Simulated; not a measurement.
Cu Kα1 powder pattern (kinematic, no thermal factors).
| 2θ (°) | relative intensity |
| --- | --- |
| 14.73 | 2 |
| 20.79 | 2 |
| 21.37 | 4 |
| 23.03 | 4 |
| 25.57 | 100 |
| 28.78 | 2 |
| 29.56 | 7 |
| 29.71 | 3 |
| 29.98 | 2 |
| 31.21 | 2 |
| 32.48 | 1 |
| 33.18 | 2 |
| 35.77 | 2 |
| 36.54 | 1 |
| 38.87 | 2 |
| 42.30 | 23 |
| 42.41 | 45 |
| 48.70 | 1 |
| 50.08 | 31 |
| 50.27 | 15 |
| 52.54 | 2 |
| 61.36 | 7 |
| 61.70 | 3 |
| 67.58 | 6 |
| 67.74 | 12 |
| 69.56 | 1 |
| 69.64 | 1 |
| 77.43 | 15 |
| 77.65 | 7 |
| 83.05 | 7 |
| 83.20 | 3 |
| 83.49 | 3 |

The pattern is computed from a structure relaxed with the program, DFT PBE, scalar-relativistic, plane waves, PAW. No spin polarisation. Its elements are Cd, Mg, Se.

Give the structure.

Mg₅CdSe₆.
Space group P-4m2 (No. 115). a = 4.270 Å, b = 4.270 Å, c = 18.027 Å, α = 90.00°, β = 90.00°, γ = 90.00°
```csv
atom,site,symmetry,x,y,z
Mg,2e,2mm.,0.0000,0.0000,0.6646
Mg,2f,2mm.,0.5000,0.5000,0.8292
Mg,1c,-4m2,0.5000,0.5000,0.5000
Cd,1a,-4m2,0.0000,0.0000,0.0000
Se,2g,2mm.,0.5000,0.0000,0.7469
Se,2g,2mm.,0.0000,0.5000,0.9109
Se,2g,2mm.,0.5000,0.0000,0.4177
```

A pattern alone doesn't exclude other cells with like lines; this is the one computed.

It was reached by relaxing an invented guess, and it needn't be the stable form of this composition.

Wall times with 12 atoms in the input, where recorded: PBE cell relaxation, 6 min; PBE single point, 11 min. They ran on one thread of Intel Xeon at 2.5 GHz (Skylake/Cascade Lake). The times give a sense of scale, and aren't a controlled comparison. The hosts were shared with other jobs. The program was a development build.
